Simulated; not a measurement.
# Calculated coordination and ⁴⁹Ti quadrupole coupling for Ti6Ge5 at a changed volume

Cell: a diffraction structure from the COD, relaxed with PBE at fixed cell and then changed (volume scaled by 0.96, ions relaxed).

```cif
data_Ti6Ge5
_symmetry_space_group_name_H-M 'Ibam'
_symmetry_Int_Tables_number 72
_cell_length_a 7.8465
_cell_length_b 16.6864
_cell_length_c 5.1623
_cell_angle_alpha 90.000
_cell_angle_beta 90.000
_cell_angle_gamma 90.000
loop_
_atom_site_label
_atom_site_type_symbol
_atom_site_symmetry_multiplicity
_atom_site_Wyckoff_symbol
_atom_site_fract_x
_atom_site_fract_y
_atom_site_fract_z
Ti1 Ti 8 j 0.1126 0.1419 0.0000
Ti5 Ti 8 j 0.2425 0.4364 0.0000
Ti9 Ti 8 g 0.5000 0.8085 0.2500
Ge13 Ge 8 j 0.2986 0.2884 0.0000
Ge17 Ge 8 j 0.4024 0.0675 0.0000
Ge21 Ge 4 a 0.0000 0.0000 0.7500
```

One atom of each set is listed; the run and its k-mesh use a cell of 22 atoms with edges of 9.57, 9.57, 9.57 Å.

Method: Kohn–Sham DFT, PBE, plane waves and PAW, scalar-relativistic, 420 eV cutoff, Γ-centred 8×8×8 k-points, Fermi–Dirac smearing 0.05 eV.

Q(⁴⁹Ti) = 247.0 mb.

(1) Rank these Ti sites by |C_Q|, smallest first.
A. Ti1: 7 Ge at 2.59–2.92 Å, 7 Ti at 3.11–3.19 Å; also 3 Ti at 3.40–3.61 Å
B. Ti9: 6 Ge at 2.56–2.70 Å, 2 Ti at 2.58 Å
C. Ti5: 7 Ge at 2.46–2.82 Å; also 4 Ti at 3.11–3.14 Å

Answers

(1) A (12.2 MHz, η = 0.49), C (14.5 MHz, η = 0.69), B (16.4 MHz, η = 1.00).

With no gap above 0.1 eV, as in a metal, the gradients converge slowly in k; expect changes of a tenth or more on a denser mesh. At this changed cell the PBE pressure is 7 GPa.

Timing: the run behind this (22 atoms in its input) needed 3.4 min (wall time) on 4 threads of Arm Neoverse V2, with a peak memory of 4.7 GiB. Launch command: `dft run input.yaml --threads 4 --pin off --max-ram 8192MiB --backend cpu --events-out ev --progress --plain --runs-dir out`. The host was shared, so the time is rough. The program was a development build.
